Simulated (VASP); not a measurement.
Write the native input for VASP 6.6.1 that does the following.

* Task: single point
* Functional: LDA
* Potentials or basis: VASP PAW LDA potentials, release 64 (O)
* Cutoff: 520 eV
* k mesh: 1 × 1 × 1
* Occupations: fermi-dirac, width 0.002 eV
* Spin: collinear spin, typed start
* Starting moments: [1.0, 1.0, 1.0, 1.0, 1.0, 1.0, 1.0, 1.0, 1.0, 1.0, 1.0, 1.0, 1.0, 1.0, 1.0, 1.0] μB
* Dipole correction: no
* Further INCAR settings: LREAL = Auto; ALGO = Fast; EDIFF = 1e-06; NBANDS = 66

The structure of O lies in POSCAR:

```
O
1.0
    7.8772940000      0.0000000000      0.0000000000
    0.0000000000      7.8772940000      0.0000000000
    0.0000000000      0.0000000000      7.8772940000
O
16
Direct
    0.4411413361      0.3821870810      0.8354391749
    0.4804949517      0.2334938876      0.8157623671
    0.2043595174      0.3294786255      0.5803388829
    0.1577064408      0.4162596953      0.4714817043
    0.4690443190      0.8503808541      0.0671677355
    0.4647915896      0.9836245797      0.1424854779
    0.7140269235      0.5896314140      0.7519206469
    0.8084375167      0.4782733766      0.7152583108
   -0.0559836919      0.2556080806      0.3460452282
   -0.0621406285      0.1734098029      0.2220940338
    0.8517137992      0.6094605584      0.2157085923
    0.8651448073      0.6981712248      0.0919732081
    0.7240684428      0.7168451501      0.4428678173
    0.6533334924      0.8395395678      0.4992831295
    0.1713278697      0.6322983502      0.0193213558
    0.1094157461      0.5712748566     -0.1036269562
```

The cell was built by a generator and needn't be a form met in nature.

One way to write it, as run:

INCAR

```
SYSTEM = O
ALGO = Fast ; EDIFF = 1E-6
ENCUT = 520 ; ISIF = 2
ISMEAR = -1 ; ISPIN = 2
LASPH = .True. ; LCHARG = .False.
LORBIT = 11 ; LREAL = Auto
LWAVE = .False. ; MAGMOM = 1 1 1 1 1 1 1 1 1 1 1 1 1 1 1 1
NBANDS = 66 ; NELM = 150
PREC = Accurate ; SIGMA = 0.002
```

KPOINTS

```
k-points
0
Gamma
  1 1 1
  0 0 0
```

Potentials or basis: VASP PAW LDA potentials, release 64 (O).

Command:

```bash
$ cat potpaw_LDA.64/O/POTCAR > POTCAR
$ mpirun -np 1 vasp_gam > vasp.out
```

It gave:

```yaml
Pressure: 3.1 GPa
Largest_force: 6.420 eV/Å
Band_gap_on_the_k_mesh: 0.74 eV, direct
Net_moment: 16.00 μB per cell
Site_moments: O +0.81, +0.79, +0.80 μB
Valence_electrons_inside_the_program's_atomic_spheres: O 4.89, 5.00, 4.91, 4.95, 4.97, 4.92, 4.93
```

Caveat: the standard files for N, O and F lose accuracy on very short bonds.

It took 40 s on 1 thread of Intel(R) Xeon(R) 6975P-C (Granite Rapids), on a shared host, peak memory 0.36 GiB.
